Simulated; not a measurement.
Molecular dynamics on a 2×2×1 supercell (16 atoms) of Ga2SbN (ordering on wurtzite), relaxed with r2SCAN. Forces come from r2SCAN: constant energy and volume (NVE), velocities drawn at 1300 K, steps of 1.5 fs. Computed, non-magnetic; the trajectory is short and the cell small, so nothing here is a converged average. The structure comes from a prototype and may be hypothetical.

```yaml
crystal:
  lattice:
    - [7.3815522687, 0.0, 0.0]
    - [-3.6907761344, 6.3926117841, 0.0]
    - [0.0, 0.0, 6.5164633304]
  atoms:
    - { symbol: "N", position: [0.3333333333, 0.1666666667, -0.0022950798] }
    - { symbol: Sb, position: [0.1666666667, 0.3333333333, 0.485278093] }
    - { symbol: Ga, position: [0.3333333333, 0.1666666667, 0.7012747749] }
    - { symbol: Ga, position: [0.1666666667, 0.3333333333, 0.065742212] }
    - { symbol: "N", position: [0.3333333333, 0.6666666667, -0.0022950798] }
    - { symbol: Sb, position: [0.1666666667, 0.8333333333, 0.485278093] }
    - { symbol: Ga, position: [0.3333333333, 0.6666666667, 0.7012747749] }
    - { symbol: Ga, position: [0.1666666667, 0.8333333333, 0.065742212] }
    - { symbol: "N", position: [0.8333333333, 0.1666666667, -0.0022950798] }
    - { symbol: Sb, position: [0.6666666667, 0.3333333333, 0.485278093] }
    - { symbol: Ga, position: [0.8333333333, 0.1666666667, 0.7012747749] }
    - { symbol: Ga, position: [0.6666666667, 0.3333333333, 0.065742212] }
    - { symbol: "N", position: [0.8333333333, 0.6666666667, -0.0022950798] }
    - { symbol: Sb, position: [0.6666666667, 0.8333333333, 0.485278093] }
    - { symbol: Ga, position: [0.8333333333, 0.6666666667, 0.7012747749] }
    - { symbol: Ga, position: [0.6666666667, 0.8333333333, 0.065742212] }
kpoints:
  mp_grid: { grid: [3, 3, 3] }
hamiltonian:
  xc: r2scan
scf:
  occupations: { method: fermi_dirac, width: 0.112 }
md:
  ensemble: nve
  temperature: 1300
  timestep: 1.5
  n_steps: 40
  initial_velocities: maxwell_boltzmann
  seed: 9913
```

Command: `dft run input.yaml --threads 4 --pin off --max-ram 3686MiB --backend cpu --events-out ev --progress --plain --runs-dir out`. It ended after 7.7 min on 4 threads of Arm Neoverse N1 (shared host), load about 0.9 per core; peak host memory 2.1 GiB.

```tsv
step	t (fs)	T (K)	free energy F from step 0 (meV/atom)	kinetic energy (meV/atom)	largest force (eV/Å)
0	0	1300	0.0	157.5	0.19
1	1.5	1294	0.7	156.8	0.39
2	3	1278	2.7	154.8	0.57
3	4.5	1252	5.9	151.7	0.85
4	6	1217	10.0	147.5	1.13
5	7.5	1177	15.0	142.6	1.39
6	9	1131	20.5	137.1	1.60
7	10.5	1084	26.3	131.3	1.76
8	12	1036	32.1	125.5	1.85
9	13.5	989	37.7	119.9	1.88
```

The temperature goes from 1300 K to 989 K in 13.5 fs. The conserved energy stays within 0.10 meV an atom. By the last step the atoms have moved 0.11 Å in the root mean square, the drift of the whole cell taken out, 0.21 Å at most. The job's limit cut the run after 9 of 40 steps.

Positions (Å) and forces (eV/Å) at step 9:
```
N    2.007   0.914  -0.065    -0.219   0.894   0.635
Sb   0.082   2.112   3.178    -0.716   0.286  -0.395
Ga   1.809   1.071   4.593     0.621  -0.384   0.016
Ga   0.007   2.157   0.512    -0.528  -0.063  -0.776
N   -0.111   4.274  -0.096     0.303  -0.046   1.852
Sb  -1.853   5.346   3.172     0.548  -0.162  -0.392
Ga   0.027   4.209   4.598    -0.129   0.489  -1.402
Ga  -1.875   5.411   0.428     0.234  -1.213   0.088
N    5.577   1.075  -0.087    -0.263  -0.001   0.662
Sb   3.616   2.113   3.100     0.269  -0.137   0.085
Ga   5.524   1.139   4.527    -0.103   0.065   0.154
Ga   3.721   2.127   0.441     0.472  -0.615  -0.342
N    3.766   4.062   0.002    -0.269   1.070  -1.046
Sb   1.884   5.366   3.195    -0.513  -0.086  -0.391
Ga   3.706   4.231   4.500     0.078  -0.332   1.455
Ga   1.744   5.256   0.438     0.216   0.233  -0.203
```
